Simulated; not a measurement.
## Structure search: one La5Lu2F candidate

Computed with an electronic-structure code, DFT PBE, scalar-relativistic, plane waves, PAW. Cutoff 420 eV, Gaussian smearing, Γ-centred meshes. Cell and atoms relax first on a coarse mesh, the cell is then made exact in the group found at 0.06 to 0.08 Å, and last on a converged mesh; the steps can't lower the symmetry of their start. No spin polarisation.

This trial cell of La5Lu2F was written down by chemical analogy (P3m1, No. 156). Its size is a guess.

```cif
data_structure
_symmetry_space_group_name_H-M 'P 1'
_symmetry_Int_Tables_number 1
_cell_length_a 3.6000
_cell_length_b 3.6000
_cell_length_c 18.1000
_cell_angle_alpha 90.000
_cell_angle_beta 90.000
_cell_angle_gamma 120.000
_cell_volume 203.15
loop_
_atom_site_label
_atom_site_type_symbol
_atom_site_fract_x
_atom_site_fract_y
_atom_site_fract_z
_atom_site_occupancy
La1 La 0.33333 0.66667 0.14290 1
La2 La 0.66667 0.33333 0.28570 1
La3 La 0.00000 0.00000 0.42860 1
La4 La 0.33333 0.66667 0.57140 1
La5 La 0.00000 0.00000 0.00000 1
Lu1 Lu 0.00000 0.00000 0.71430 1
Lu2 Lu 0.66667 0.33333 0.85710 1
F1 F 0.00000 0.00000 0.21430 1
```

The zero of energy is the elements' standard structures at the same level (F₂ as a molecule); no fitted shifts are applied.

Task: Where does the relaxation end?

Result: The symmetry stays P3m1 (No. 156). The volume per atom grows by 21.6 %, from 25.4 to 30.9 Å³. The shortest distance goes from 2.45 Å (La–F) to 2.71 Å (La–F). The ratio c/a of the conventional cell changes by a factor of 1.14. Conventional cell: a = 3.680 Å, c = 21.070 Å. La on its first site has 3 F at 2.71 Å, 9 La at 3.68–3.73 Å and 3 La at 4.01 Å; around La on its second site lie 3 F at 2.73 Å, 9 La at 3.68–3.69 Å and 3 La at 4.01 Å; La on its third site is surrounded by 12 La at 3.68–3.78 Å; around Lu on its first site lie 3 Lu at 3.42 Å, 3 La at 3.61 Å and 6 Lu at 3.68 Å; F is surrounded by 6 La at 2.71–2.73 Å; 3 more sites not described.

```
CELL_PARAMETERS angstrom
3.67996 0.00000 0.00000
-1.83998 3.18694 0.00000
0.00000 0.00000 21.07019
ATOMIC_POSITIONS crystal
La 0.33333 0.66667 0.13143
La 0.66667 0.33333 0.29263
La 0.00000 0.00000 0.43595
La 0.33333 0.66667 0.58405
La 0.00000 0.00000 0.98598
Lu 0.00000 0.00000 0.72272
Lu 0.66667 0.33333 0.84996
F 0.00000 0.00000 0.21157
```

Task: How does it come out in energy, and is it a metal?

Result: The energy over the elements is −0.56 eV/atom and the gap on the 12×12×2 mesh of the 8-atom cell is 0 eV (a metal).

It lies below the elements, which doesn't yet make it stable against other compounds or structures.

The last run used Gaussian smearing of 0.10 eV. The cell is a metal run without spin; a magnetic state may lie lower. A structure relaxed within its symmetry needn't be a true minimum.

Time and hardware: of two of the runs behind this (PBE cell relaxation; inputs of 8 atoms), the shorter needed 5.3 min of wall time and the longer 21 min, on one thread of Intel Xeon at 2.5 GHz (Skylake/Cascade Lake). Launch command: `dft run input.yaml --threads 1 --pin off --max-ram 2560MiB --backend cpu --events-out ev --progress --plain --runs-dir out`. The hosts were shared, so the times are rough. The program was a development build.
